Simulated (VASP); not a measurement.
# FeO (Wuestite): structure and properties in VASP

Wanted: the relaxed cell of FeO (Wuestite) and its properties. The steps: magnetic order: ferromagnetic, magnetic order: antiferromagnetic, q = (0, 0, 1/2), magnetic order: antiferromagnetic, q = (1/2, 1/2, 1/2), magnetic order: antiferromagnetic, q = (1/2, 1/2, 0), the orders side by side, full relaxation (r2SCAN), second relaxation, density, ELF and potential (r2SCAN), band structure (r2SCAN), total and projected DOS (r2SCAN), electric field gradients (r2SCAN), volume scan with r2SCAN and fit for r2SCAN. The start is a cell from a database of measured crystal structures.

Method: r2SCAN, spin-polarised from a ferromagnetic start (one magnetic atom a cell); plane waves and PAW (Fe, O), in the first sound run; inputs show where later runs differ, in VASP 6.6.1.

## Step 1: Starting point

Symmetry: R-3m, No. 166, trigonal system. The conventional cell has a = 3.038 Å, b = 3.038 Å, c = 7.559 Å, α = 90.00°, β = 90.00°, γ = 120.00°. Nearest to Fe lie 6 O at 2.16 Å. O has 6 Fe at 2.16 Å nearest. Farther neighbours and most contacts between anions are not listed.

## Step 2: Magnetic order: ferromagnetic

The properties of a magnet depend on its order, so a few collinear patterns are compared first on the cell as listed, beginning with all moments parallel. r2SCAN adds the kinetic-energy density, costs more than a GGA and is run with LASPH.

INCAR reads:

```
SYSTEM = FeO
PREC = Accurate
ENCUT = 520
EDIFF = 1E-06
NELM = 100
ISMEAR = 0
SIGMA = 0.05
LREAL = .FALSE.
ALGO = Normal
METAGGA = R2SCAN
LASPH = .TRUE.
NBANDS = 16
ISPIN = 2
MAGMOM = 3 0
LMAXMIX = 4
LORBIT = 11
LWAVE = .FALSE.
LCHARG = .FALSE.
KPAR = 4
ISIF = 2
```

POSCAR reads:

```
FeO
1.0
    1.5188209023      0.8768916568      2.5195772846
   -1.5188209023      0.8768916568      2.5195772846
    0.0000000000     -1.7537833135      2.5195772846
Fe O
1 1
Direct
    0.0000000000      0.0000000000      0.0000000000
    0.5000000000      0.5000000000      0.5000000000
```

KPOINTS reads:

```
Automatic mesh
0
Gamma
9 9 9
0 0 0
```

Potentials, in the order of the species: Fe and O (PBE family, release 64).

The run is started by

```console
> mpirun -np 4 vasp_std
```

The program printed:

```text
[banner, memory and clock lines left out]
running    4 mpi-ranks, on    1 nodes
 distrk:  each k-point on    1 cores,    4 groups
 distr:  one band on    1 cores,    1 groups

 POSCAR found type information on POSCAR FeO
 POSCAR found :  2 types and       2 ions
|                                                                             |
|               ----> ADVICE to this user running VASP <----                  |
|                                                                             |
|     You enforced a specific xc type in the INCAR file but a different       |
|     [... a line on the potential file left out ...]
|     I HOPE YOU KNOW WHAT YOU ARE DOING!                                     |
|                                                                             |

 LDA part: xc-table for (None), standard interpolation
 POSCAR, INCAR and KPOINTS ok, starting setup
 FFT: planning ... GRIDC
 FFT: planning ... GRID_SOFT
 FFT: planning ... GRID
 WAVECAR not read
 entering main loop
       N       E                     dE             d eps       ncg     rms          rms(c)
DAV:   1     0.555882116657E+02    0.55588E+02   -0.70825E+03  5848   0.104E+03
DAV:   2    -0.246147739784E+02   -0.80203E+02   -0.68496E+02  5848   0.221E+02
DAV:   3    -0.283423016175E+02   -0.37275E+01   -0.36977E+01  6792   0.520E+01
DAV:   4    -0.283698930750E+02   -0.27591E-01   -0.27588E-01  6656   0.438E+00
DAV:   5    -0.283701947415E+02   -0.30167E-03   -0.30166E-03  6800   0.469E-01    0.180E+01
DAV:   6    -0.233941136149E+02    0.49761E+01   -0.22027E+01  6824   0.752E+01    0.238E+01
DAV:   7    -0.228084267977E+02    0.58569E+00   -0.29359E+00  6800   0.371E+01    0.113E+01
DAV:   8    -0.228088227156E+02   -0.39592E-03   -0.13983E-01  6304   0.344E+00    0.601E+00
DAV:   9    -0.228073383809E+02    0.14843E-02   -0.50250E-02  6976   0.269E+00    0.462E-01
DAV:  10    -0.228068415378E+02    0.49684E-03   -0.14947E-02  6712   0.192E+00    0.388E-01
DAV:  11    -0.228067971031E+02    0.44435E-04   -0.32520E-03  7352   0.960E-01    0.132E-01
DAV:  12    -0.228068248356E+02   -0.27732E-04   -0.49852E-04  7216   0.372E-01    0.448E-02
DAV:  13    -0.228068761592E+02   -0.51324E-04   -0.13107E-04  7720   0.854E-02    0.329E-02
DAV:  14    -0.228069109247E+02   -0.34765E-04   -0.20815E-04  7816   0.101E-01    0.294E-02
DAV:  15    -0.228069093070E+02    0.16177E-05   -0.30509E-06  5800   0.180E-02    0.303E-02
DAV:  16    -0.228069169174E+02   -0.76104E-05   -0.12279E-05  5944   0.313E-02    0.276E-02
DAV:  17    -0.228070049058E+02   -0.87988E-04   -0.17551E-03  7224   0.292E-01    0.170E-02
DAV:  18    -0.228070710260E+02   -0.66120E-04   -0.40341E-04  8368   0.113E-01    0.188E-02
DAV:  19    -0.228070822134E+02   -0.11187E-04   -0.46748E-06  6272   0.194E-02    0.196E-02
DAV:  20    -0.228070435656E+02    0.38648E-04   -0.14210E-04  6536   0.761E-02    0.194E-02
DAV:  21    -0.228070167649E+02    0.26801E-04   -0.88878E-05  7448   0.570E-02    0.189E-02
DAV:  22    -0.228070006412E+02    0.16124E-04   -0.40119E-05  6136   0.379E-02    0.184E-02
DAV:  23    -0.228069990081E+02    0.16331E-05   -0.17028E-06  4040   0.872E-03    0.178E-02
DAV:  24    -0.228070021103E+02   -0.31023E-05   -0.12693E-06  3040   0.915E-03    0.176E-02
DAV:  25    -0.228070035262E+02   -0.14158E-05   -0.29426E-07  2744   0.327E-03    0.177E-02
DAV:  26    -0.228070059900E+02   -0.24638E-05   -0.91361E-07  2744   0.505E-03    0.177E-02
DAV:  27    -0.228070084043E+02   -0.24143E-05   -0.83428E-07  2744   0.528E-03    0.178E-02
DAV:  28    -0.228070104197E+02   -0.20154E-05   -0.64635E-07  2744   0.420E-03    0.178E-02
DAV:  29    -0.228070115947E+02   -0.11749E-05   -0.22339E-07  2744   0.225E-03    0.179E-02
DAV:  30    -0.228070117454E+02   -0.15071E-06   -0.19753E-08  2736   0.124E-03
   1 F= -.22807012E+02 E0= -.22806122E+02  d E =-.177879E-02  mag=     4.0020
```

The job ended after 42 s (4 MPI ranks of Intel Xeon 6975P-C (Granite Rapids), shared host; peak memory 0.66 GiB; 2.8 min of CPU time).

The logs omit lines about the potential files and the build; timing stands in the text.

OUTCAR, selected parts (step 2):

```text
ion  position               nearest neighbor table
   1  0.000  0.000  0.000-   2 2.16   2 2.16   2 2.16   2 2.16   2 2.16   2 2.16
   2  0.500  0.500  0.500-   1 2.16   1 2.16   1 2.16   1 2.16   1 2.16   1 2.16

  LATTYP: Found a trigonal (rhomboedric) cell.
 ALAT       =     3.0698575869
 COS(alpha) =     0.5104391626

 Subroutine GETGRP returns: Found 12 space group operations
 (whereof 12 operations were pure point group operations)

The static configuration has the point symmetry D_3d.

 Found     85 irreducible k-points:

   k-points           NKPTS =     85   k-points in BZ     NKDIM =     85   number of bands    NBANDS=     16

   dimension x,y,z NGX =    24 NGY =   24 NGZ =   24
   dimension x,y,z NGXF=    48 NGYF=   48 NGZF=   48

   ENCUT  =  520.0 eV  38.22 Ry    6.18 a.u.   5.71  5.71  5.71*2*pi/ulx,y,z

   NELECT =      14.0000    total number of electrons

 k-points in reciprocal lattice and weights: Automatic mesh
   0.00000000  0.00000000  0.00000000       0.001
   0.11111111  0.00000000 -0.00000000       0.008
   0.22222222 -0.00000000  0.00000000       0.008
   0.33333333 -0.00000000  0.00000000       0.008
   0.44444444 -0.00000000  0.00000000       0.008
   0.11111111  0.11111111 -0.00000000       0.008
   0.22222222  0.11111111  0.00000000       0.016
   0.33333333  0.11111111  0.00000000       0.016
   0.44444444  0.11111111  0.00000000       0.016
[...]
0.44444444  0.44444444  0.44444444       0.003
  -0.44444444  0.44444444  0.44444444       0.008

 average (electrostatic) potential at core
       1 -49.3325       2 -73.8882

 E-fermi :   6.4645

 spin component 1
 k-point     1 :       0.0000    0.0000    0.0000
  band No.  band energies     occupation
    ...
      6       1.6984      1.00000
      7       1.9503      1.00000
      8       2.0491      1.00000
      9       2.0491      1.00000
     10       6.4396      0.75909
     11      22.1539      0.00000
     12      23.2838      0.00000
     13      23.6809      0.00000
     14      23.6809      0.00000
     15      27.3184      0.00000
    ...

 k-point     2 :       0.1111    0.0000   -0.0000
  band No.  band energies     occupation
    ...
      5       1.6875      1.00000
      6       1.7217      1.00000
      7       2.1657      1.00000
      8       2.9273      1.00000
      9       2.9619      1.00000
     10       7.2534      0.00000
     11      20.1987      0.00000
     12      22.9831      0.00000
     13      23.2916      0.00000
     14      24.5260      0.00000
    ...

 k-point     3 :       0.2222   -0.0000    0.0000
  band No.  band energies     occupation
    ...
      5       1.9031      1.00000
      6       1.9340      1.00000
      7       2.3922      1.00000
      8       3.9427      1.00000
      9       3.9511      1.00000
     10       8.7814      0.00000
     11      17.7157      0.00000
     12      21.6167      0.00000
     13      21.8418      0.00000
     14      25.0015      0.00000
    ...

 k-point     4 :       0.3333   -0.0000    0.0000
  band No.  band energies     occupation
    ...
      5       2.1585      1.00000
      6       2.1837      1.00000
      7       2.7075      1.00000
      8       4.7337      1.00000
      9       4.7485      1.00000
     10      10.0336      0.00000
     11      15.9002      0.00000
     12      20.0815      0.00000
     13      20.2764      0.00000
     14      25.4255      0.00000
    ...

 k-point     5 :       0.4444   -0.0000    0.0000
  band No.  band energies     occupation
    ...
      5       2.3313      1.00000
      6       2.3522      1.00000
      7       2.9683      1.00000
      8       5.1743      1.00000
      9       5.2034      1.00000
     10      10.5200      0.00000
     11      15.1573      0.00000
     12      19.1681      0.00000
     13      19.3557      0.00000
     14      25.9083      0.00000
    ...

 k-point     6 :       0.1111    0.1111   -0.0000
  band No.  band energies     occupation
    ...
      5       1.5165      1.00000
      6       1.7336      1.00000
      7       2.4839      1.00000
      8       2.5054      1.00000
      9       2.9768      1.00000
     10       7.5747      0.00000
     11      20.2717      0.00000
     12      22.4551      0.00000
     13      22.6867      0.00000
     14      23.7629      0.00000
    ...

  Total       -0.8337629     -0.8337629     -1.0089690      0.0000000     -0.0000000      0.0000000
  in kB      -66.3470682    -66.3470682    -80.2891716      0.0000000     -0.0000000      0.0000000
  external PRESSURE =     -70.9944360 kB  Pullay stress =       0.0000000 kB

  energy-cutoff  :      520.00
  volume of cell :       20.13
      direct lattice vectors                 reciprocal lattice vectors
     1.518820902  0.876891657  2.519577285     0.329202738  0.190065290  0.132297324
    -1.518820902  0.876891657  2.519577285    -0.329202738  0.190065290  0.132297324
     0.000000000 -1.753783314  2.519577285     0.000000000 -0.380130579  0.132297324

 POSITION                                       TOTAL-FORCE (eV/Angst)
 -----------------------------------------------------------------------------------
      0.00000      0.00000      0.00000        -0.000000      0.000000      0.000000
      0.00000      0.00000      3.77937         0.000000     -0.000000     -0.000000
 -----------------------------------------------------------------------------------
    total drift:                               -0.000000      0.000000     -0.000000

  FREE ENERGIE OF THE ION-ELECTRON SYSTEM (eV)
  ---------------------------------------------------
  free  energy   TOTEN  =       -22.8070117454 eV

  energy  without entropy=      -22.8052329518  energy(sigma->0) =      -22.80612235

 total charge
# of ion       s       p       d       tot
------------------------------------------
    1        0.278   0.357   6.059   6.693
    2        1.557   3.476   0.000   5.034
--------------------------------------------------
tot          1.835   3.833   6.059  11.727

 magnetization (x)
# of ion       s       p       d       tot
------------------------------------------
    1        0.028   0.017   3.640   3.686
    2        0.030   0.247   0.000   0.277
--------------------------------------------------
tot          0.059   0.264   3.640   3.963

[... 6 further parts left out ...]
```

The k-mesh is coarse for a metal. The PAW data sets were made with PBE, which is usual practice but a small mismatch for other functionals. At this level the cell is under a tension of 7.1 GPa, so at these settings it is away from equilibrium. Oxides and halides of Fe are often magnetic insulators, and a metal at this level, without U or exact exchange, may be an artefact.

This step gave:

- SCF cycles: 30
- electrons: 14
- bands: 16
- irreducible k-points: 85
- symmetry operations: 12
- free energy (TOTEN): -22.81 eV
- energy at zero smearing: -22.81 eV
- Fermi energy: 6.465 eV
- pressure: -7.099 GPa
- moment of the cell, from the last line of the log: 4.002 μB
- metallic: yes

Spin moment in the PAW sphere by atom:

```csv
atom,spin moment in the PAW sphere (μB)
Fe1,3.69
O2,0.28
```

The run ends ferromagnetic with a largest moment of 3.69 μB, and the mesh shows no gap.

[end of part 1 of 8]

[Lines on the potential files, build, host, timing and source positions are cut from VASP's logs without a mark.]

[Logs are printed without paths, hosts, clocks, repeated set-up lines and the standing remarks that a program may print on its own settings, such as how far it seeks lower states.]

[Hosts, paths, dates, database ids (printed as entryN), source tags and the programs' standing remarks are cut or masked in the printed files.]

[A measured line is paired with the nearest computed mode of its activity, which favours agreement.]

[In band tables of VASP the shares of atoms and orbitals are scaled to a sum of 1 inside the atoms' spheres.]
